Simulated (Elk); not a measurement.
## Eigenvalues along a path: Re (bcc type)

```yaml
crystal:
  lattice:
    - [-1.55223, 1.55223, 1.55223]
    - [1.55223, -1.55223, 1.55223]
    - [1.55223, 1.55223, -1.55223]
  atoms:
    - { symbol: Re, position: [0.00000, 0.00000, 0.00000] }
```

The cell is a prototype at a set volume, not relaxed; it needn't be the stable phase.

Computed with Elk 11.2.3 (with local patches); functional PBE, scalar-relativistic. Settings: a Γ-centred 17×17×17 k mesh, Fermi–Dirac smearing of 0.082 eV, R·Kmax = 7.5, lmax = 8, sphere radii Re 2.41 bohr, no spin polarisation. Methods: all-electron APW+lo with Dirac cores.

Spin–orbit coupling is left out of the bands (the Dirac cores keep it), which matters for the heavy atoms. Elk's basis wasn't converged run by run.

Path points, in fractions of the reciprocal vectors: Γ (0.000, 0.000, 0.000), H (0.500, -0.500, 0.500), N (0.000, 0.000, 0.500), P (0.250, 0.250, 0.250). The distance column jumps between branches of the path. Levels in eV from the Fermi level; bands 12 to 17, counted from the lowest band of the run. The gap is zero.

```
# k(1/Å) point b12 b13 b14 b15 b16 b17
0.000 Γ -10.70 -2.68 -2.68 -2.68 0.75 0.75
0.202 - -10.46 -2.70 -2.70 -2.57 0.42 0.87
0.405 - -9.75 -2.70 -2.70 -2.25 -0.45 1.20
0.607 - -8.68 -2.64 -2.64 -1.71 -1.62 1.60
0.810 - -7.42 -2.86 -2.39 -2.39 -1.00 1.92
1.012 - -6.26 -4.04 -1.90 -1.90 -0.14 2.05
1.214 - -5.63 -5.07 -1.12 -1.12 0.82 2.40
1.417 - -5.91 -5.77 -0.05 -0.05 1.83 3.46
1.619 - -6.53 -6.33 1.27 1.27 2.69 5.13
1.822 - -6.90 -6.84 2.71 2.71 3.31 6.88
2.024 H -7.03 -7.03 3.53 3.53 3.53 7.73
2.228 - -6.88 -6.84 2.48 2.61 3.57 7.67
2.433 - -6.51 -6.31 0.59 0.83 3.69 7.43
2.637 - -6.10 -5.43 -1.23 -0.70 3.87 6.85
2.842 - -6.12 -4.25 -2.78 -1.27 4.08 5.82
3.046 - -6.67 -3.95 -2.82 -0.73 4.26 4.37
3.251 - -7.22 -4.67 -1.25 0.19 2.72 4.40
3.455 N -7.44 -4.92 -0.09 0.66 1.55 4.45
3.659 - -7.41 -4.82 -0.91 0.77 1.44 3.81
3.864 - -7.44 -4.56 -2.21 0.60 1.24 2.39
4.068 - -7.86 -4.15 -3.02 0.28 0.80 1.05
4.273 - -8.77 -3.66 -3.07 -0.63 0.07 0.89
4.477 - -9.75 -3.18 -2.83 -1.73 0.18 0.80
4.682 - -10.45 -2.82 -2.70 -2.45 0.55 0.76
4.886 Γ -10.70 -2.68 -2.68 -2.68 0.75 0.75
5.092 - -10.45 -2.78 -2.78 -2.39 0.66 0.66
5.299 - -9.73 -3.11 -3.11 -1.54 0.51 0.51
5.505 - -8.68 -3.62 -3.62 -0.12 0.52 0.52
5.711 - -7.42 -4.15 -4.15 0.72 0.72 1.79
5.917 - -6.09 -4.52 -4.52 1.02 1.02 4.08
6.123 - -4.87 -4.68 -4.68 1.31 1.31 6.38
6.330 - -4.60 -4.60 -4.04 1.56 1.56 7.14
6.536 - -4.35 -4.35 -3.94 1.69 1.69 6.05
6.639 P -4.19 -4.19 -4.19 1.71 1.71 5.93
6.742 - -4.56 -4.04 -4.04 1.69 1.69 6.02
6.948 - -5.30 -3.79 -3.79 1.53 1.53 6.54
7.154 - -5.64 -3.79 -3.79 1.33 1.33 7.13
7.361 - -5.32 -4.16 -4.16 1.25 1.25 7.65
7.567 - -4.86 -4.86 -4.27 1.47 1.47 8.11
7.773 - -5.67 -5.67 -2.53 1.94 1.94 8.47
7.979 - -6.39 -6.39 -0.28 2.59 2.59 8.61
8.185 - -6.86 -6.86 2.14 3.23 3.23 8.11
8.392 H -7.03 -7.03 3.53 3.53 3.53 7.73
10.144 P -4.19 -4.19 -4.19 1.71 1.71 5.93
10.246 - -4.44 -4.30 -3.89 1.68 1.70 6.03
10.448 - -5.04 -4.77 -3.12 1.44 1.66 6.79
10.650 - -6.05 -4.91 -2.15 1.12 1.62 7.29
10.853 - -6.90 -4.93 -1.08 0.85 1.58 5.71
11.055 - -7.38 -4.92 -0.23 0.68 1.55 4.60
11.156 N -7.44 -4.92 -0.09 0.66 1.55 4.45
```

Timing: the Elk run behind this took 31 s (wall time) on one thread of Arm Neoverse V1. Launch command: `OMP_NUM_THREADS=1 elk`. The host was shared, so the time is rough.
